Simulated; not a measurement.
Computed with an electronic-structure code, DFT PBE, scalar-relativistic, plane waves, PAW. All cells share a 420 eV cutoff and Γ-centred k meshes spaced about 0.3 Å⁻¹ or finer (0.25 for metals, 2π included). Collinear spin in cells that started with moments and kept them past the coarse steps, no spin elsewhere.

These are static total energies at zero pressure. All come from trial cells, and lower structures may exist.

Task: These unrelaxed guesses for Mg₄FeO₃ are each relaxed within their symmetry. Order them by the energy at which they end, lowest first.
A.

```
Mg Fe O
1.0
     2.98000    0.00000    0.00000
     0.00000    2.98000    0.00000
     0.00000    0.00000   11.40000
Mg Fe O
4 1 3
Direct
  0.00000 0.00000 0.81500
  0.50000 0.50000 0.00000
  0.00000 0.00000 0.18500
  0.00000 0.00000 0.56000
  0.50000 0.50000 0.36000
  0.50000 0.50000 0.81500
  0.00000 0.00000 0.00000
  0.50000 0.50000 0.18500
```

B.

```
Mg Fe O
1.0
     2.89774    0.00000    0.00000
     0.00000    2.89774    0.00000
     0.00000    0.00000   11.82574
Mg Fe O
4 1 3
Direct
  0.00000 0.00000 0.85752
  0.00000 0.00000 0.14248
  0.00000 0.00000 0.38098
  0.00000 0.00000 0.61902
  0.50000 0.50000 0.00000
  0.50000 0.50000 0.26272
  0.50000 0.50000 0.50000
  0.50000 0.50000 0.73728
```

C.

```
Mg Fe O
1.0
     2.98000    0.00000    0.00000
     0.00000    2.98000    0.00000
     0.00000    0.00000   22.00000
Mg Fe O
8 2 6
Direct
  0.00000 0.50000 0.95200
  0.50000 0.00000 0.85700
  0.00000 0.50000 0.76100
  0.50000 0.00000 0.04800
  0.00000 0.50000 0.14300
  0.50000 0.00000 0.23900
  0.00000 0.50000 0.56500
  0.50000 0.00000 0.43500
  0.50000 0.00000 0.67000
  0.00000 0.50000 0.33000
  0.00000 0.50000 0.85700
  0.50000 0.00000 0.95200
  0.50000 0.00000 0.76100
  0.50000 0.00000 0.14300
  0.00000 0.50000 0.04800
  0.00000 0.50000 0.23900
```

Result: C (ends in P4/nmm, 0 meV/atom), A (ends in P4mm, 92 meV/atom), B (ends in P4/mmm, 0.48 eV/atom).

No dispersion correction is applied, so the spacing and binding between layers, chains or molecules are poorly described (P4mm), and this can change margins and order among such cells. No Hubbard U is applied to the 3d shell of Fe. Another magnetic order may lie lower. Cells relaxed within their symmetry can be saddle points. Some candidate types were left out of the draw beforehand, so a known form may be missing.

Cost: 6 of the runs behind this (PBE cell relaxation; inputs of 8 to 16 atoms) took 1.8 to 13 min of wall time each (median 4.3 min), on one thread of Intel Xeon Platinum 8259CL (Skylake/Cascade Lake). Launch command: `dft run input.yaml --threads 1 --pin off --max-ram 2560MiB --backend cpu --events-out ev --progress --plain --runs-dir out`. The hosts were shared, so the times are rough. The program was a development build.
